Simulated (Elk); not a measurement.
# A metal with nuclear charge 13.72 (Al–Si)

The nuclei carry fractional charges, and the cell as many electrons: an alchemical model of alloying.

Elk 11.2.3 (with local patches), all-electron APW+lo, LDA, scalar-relativistic bands, R·Kmax = 7.5, lmax = 8, energies extrapolated to zero smearing, Fermi–Dirac smearing of 0.054 eV, spheres of 2.52 bohr, meshes bcc 17×17×17, fcc 16×16×16, hcp 15×15×8; all structures at 16.94 Å³/atom, hcp at c/a = 1.62. For eight real non-magnetic metals such differences agreed with a second LAPW code within 2 meV/atom on the same meshes, but the meshes themselves leave up to 10 meV/atom. N(EF) comes from the interpolated density of states. The volume was set, not relaxed.

```csv
structure,"E − E(bcc, no spin) (meV/atom)","N(EF), interpolated DOS (states/eV/atom)"
bcc,0.0,?
fcc,-20.7,0.45
hcp,-23.5,0.45
```

Q: What belongs in the row "bcc", column "N(EF), interpolated DOS (states/eV/atom)"?

A: 0.52.

Time and hardware: 3 timed runs behind this needed 11 to 26 s of wall time each, on one thread of Arm Neoverse N1. Launch command: `OMP_NUM_THREADS=1 elk`. The hosts were shared with other jobs.
